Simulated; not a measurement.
## Structures of RbZr: which is lowest?

Plane-wave DFT with scalar-relativistic PAW potentials, cutoff 420 eV, Γ-centred meshes chosen by cell and gap, Gaussian smearing with energies taken to zero width. Every cell was relaxed (cell and atoms) in a run of its own, within the symmetry of its start. Functional: PBE.

Relaxed structures (starts from databases or built by putting these elements on another compound's sites):
A. P6_3/mmc, 4 atoms in the computed cell, a = 5.562 Å, c = 5.914 Å; sites (symmetry × multiplicity) Rb -3m. × 2, Zr -6m2 × 2; start: built
B. Pm-3m, 2 atoms in the computed cell, a = 4.158 Å; sites (symmetry × multiplicity) Rb m-3m × 1, Zr m-3m × 1; start: built

Problem. Rank them by energy. Could pressure change the order?

Solution.
| structure | group | E − E(lowest) (meV/atom) | V (Å³/atom) | gap on mesh (eV) |
| --- | --- | --- | --- | --- |
| B | Pm-3m | 0.0 | 35.93 | 0.00 |
| A | P6_3/mmc | 568 | 39.61 | 0.00 |

B is lowest, 568 meV/atom under A. The lowest is also the densest of these, so pressure wouldn't bring one of the others in at first order. Other structures may lie lower than all of these, and vibrations aren't counted.

Timing: of two timed runs behind this (PBE cell relaxation; inputs of 2 to 4 atoms), the shorter took 50 s of wall time and the longer 2 min, on one thread of Intel Xeon Platinum 8259CL (Skylake/Cascade Lake). The hosts were shared, and the program was a development build.
